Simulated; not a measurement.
A crystal relaxed with r2SCAN in a PAW code has space group P-4m2 (No. 115) and a = 3.553 Å, c = 9.722 Å.

```
atom  site       x       y       z
  Xx    2g  0.5000  0.0000  0.0980
  Ga    1b  0.5000  0.5000  0.0000
  Ga    2e  0.0000  0.0000  0.7974
   P    2g  0.5000  0.0000  0.6482
  Ga    1c  0.5000  0.5000  0.5000
```

With r2SCAN the gap is 0.94 eV and direct, at Γ. HSE06 gives a direct gap of 1.46 eV at Γ. Meshes: r2SCAN 8×8×4, HSE06 4×4×2. r2SCAN's ε∞ is 8.3 along x and y, 8.5 along z.

Q: Which element is Xx?
A. Sb
B. N
C. As
D. Bi

A: B. Xx is N: an ordered 8-atom cell of Ga2PN on the zincblende lattice (P-4m2). N has 4 Ga at 2.02–2.05 Å; Ga has 4 N at 2.02 Å; Ga has 2 N at 2.05 Å and 2 P at 2.29 Å; P has 4 Ga at 2.29 Å; Ga has 4 P at 2.29 Å.

Spin-unpolarised throughout. Whether this structure exists isn't addressed.

The meshes of the hybrids are coarse, so their gaps aren't converged to the digits shown.

For a response run the program warns that the ground state's bands aren't all converged, so ε∞ carries an extra error.

Cost: 7 timed runs behind this (inputs of 8 atoms) took 16 s to 2.6 min of wall time each (median 51 s), on 2 threads of AMD EPYC 7R13 (Zen 3), plus one NVIDIA H100 GPU for 3 of the runs. The hosts were shared, and the program was a development build.
